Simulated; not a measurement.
Theory: DFT PBE, scalar-relativistic, plane waves, PAW. All cells share a 420 eV cutoff and Γ-centred k meshes spaced at most about 0.3 Å⁻¹ (about 0.25 or finer for metals, 2π included). No spin polarisation in the final relaxations.

Temperature and zero-point effects are left out.

Compare these two cells of Hf3SnSe8, each relaxed at this level.

A. Space group P-3m1 (No. 164), trigonal, a = 7.620 Å, c = 7.148 Å. Hf has 6 Se at 2.69–2.70 Å; Sn is surrounded by 6 Se at 2.75 Å; Se on a site of symmetry 3m is surrounded by 3 Hf at 2.70 Å; Se on a site of symmetry m has 2 Hf at 2.69 Å and 1 Sn at 2.75 Å.

B. Space group P-3m1 (No. 164), trigonal, a = 3.797 Å, c = 28.197 Å. Hf on a site of symmetry 3m is surrounded by 6 Se at 2.69 Å; Hf on a site of symmetry -3m is surrounded by 6 Se at 2.69 Å; around Sn lie 6 Se at 2.72 Å; Se on its first site has 3 Hf at 2.69 Å; Se on its second site is surrounded by 3 Hf at 2.69 Å; 2 more sites not described.

Task: Which arrangement of the elements on these sites is preferred, and by what margin?

Result: B is lower, by 36 meV/atom. The two share one framework of sites and differ in which element sits where. A has Hf and Sn ordered on cadmium iodide sites, space group P-3m1 (No. 164), 30.0 Å³/atom and no gap on its mesh; B has Hf and Sn ordered on cadmium iodide sites, space group P-3m1 (No. 164), 29.3 Å³/atom and a gap of 0.44 eV. Counting Se atoms around Hf and Sn (those within 1.25 times the shortest such distance or 1.15 times the sum of covalent radii), A and B both have Hf 6, Sn 6. Both come from invented guesses.

Weakly bound directions are ill-defined at this level, which has no dispersion term (P-3m1 at 30.0 Å³/atom, P-3m1 at 29.3 Å³/atom), and this can change margins and order among such cells. These runs have no spin–orbit coupling, which can matter for Hf. Kohn–Sham gaps at this level usually fall short of measured ones. The zero gap of P-3m1 at 30.0 Å³/atom may come from the functional, which often closes small gaps. Cells relaxed within their symmetry can be saddle points.

Of two of the runs behind this (PBE cell relaxation; inputs of 12 atoms), the shorter needed 1.9 min of wall time and the longer 8.8 min, on one thread of Intel Xeon 6975P-C (Granite Rapids). Launch command: `dft run input.yaml --threads 1 --pin off --max-ram 2560MiB --backend cpu --events-out ev --progress --plain --runs-dir out`. The hosts were shared, and the program was a development build.
